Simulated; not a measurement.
Structures of SnH₂: which is lowest?

Plane-wave DFT with scalar-relativistic PAW potentials, cutoff 420 eV, Γ-centred meshes chosen by cell and gap, Gaussian smearing with energies taken to zero width. Every cell was relaxed (cell and atoms) in a run of its own, within the symmetry of its start. Functional: PBE.

Relaxed structures (starts from databases or built by putting these elements on another compound's sites):
A. P-3m1, 3 atoms in the computed cell, a = 3.635 Å, c = 3.259 Å; sites (symmetry × multiplicity) Sn -3m. × 1, H 3m. × 2; start: built
B. P6_3/mmc, 6 atoms in the computed cell, a = 3.315 Å, c = 8.914 Å; sites (symmetry × multiplicity) Sn -6m2 × 2, H 3m. × 4; start: built
C. Fm-3m, 3 atoms in the computed cell, a = 5.383 Å; sites (symmetry × multiplicity) Sn m-3m × 4, H -43m × 8; start: built

Problem. Rank them by energy. Could pressure change the order?

Solution.
```csv
structure,group,E − E(lowest) (meV/atom),V (Å³/atom),gap on mesh (eV)
A,P-3m1,0.0,12.43,0.00
C,Fm-3m,42,13.00,0.00
B,P6_3/mmc,75,14.14,0.00
```

A is lowest, 42 meV/atom under C. The lowest is also the densest of these, so pressure wouldn't bring one of the others in at first order. Other structures may lie lower than all of these, and vibrations aren't counted.

Time and hardware: 3 timed runs behind this (PBE cell relaxation; inputs of 3 to 6 atoms) took 5.8 to 40 s of wall time each, on one thread of Intel Xeon 6975P-C (Granite Rapids). Launch command: `dft run input.yaml --threads 1 --pin off --max-ram 2560MiB --backend cpu --events-out ev --progress --plain --runs-dir out`. The hosts were shared with other jobs. The program was a development build.
